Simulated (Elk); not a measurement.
A metal with nuclear charge 77.06 (Ir–Pt)

In a virtual crystal each site holds one averaged atom with a fractional nuclear charge, a model of a random alloy or of doping without local disorder.

Elk 11.2.3 (with local patches), all-electron APW+lo, PBEsol, scalar-relativistic bands, R·Kmax = 7.5, lmax = 8, energies extrapolated to zero smearing, Fermi–Dirac smearing of 0.054 eV, spheres of 2.29 bohr, meshes bcc 18×18×18, fcc 18×18×18, hcp 17×17×9; all structures at 12.83 Å³/atom, hcp at c/a = 1.62. For eight real non-magnetic metals such differences agreed with a second LAPW code within 2 meV/atom on the same meshes, but the meshes themselves leave up to 10 meV/atom. N(EF) comes from the interpolated density of states. The volume was set, not relaxed.

```
structure  E − E(bcc, no spin) (meV/atom)  N(EF), interpolated DOS (states/eV/atom)
      bcc                             0.0                                         ?
      fcc                          -792.3                                      0.82
      hcp                               ?                                      1.05
```

Problem. Fill in "E − E(bcc, no spin) (meV/atom)" for the row "hcp".

Solution. -690.1.

Problem. Fill in "N(EF), interpolated DOS (states/eV/atom)" for the row "bcc".

Solution. 1.79.

Cost: 3 timed runs behind this took 59 s to 2.3 min of wall time each, on one thread of Arm Neoverse N1. Launch command: `OMP_NUM_THREADS=1 elk`. The hosts were shared, so the times are rough.
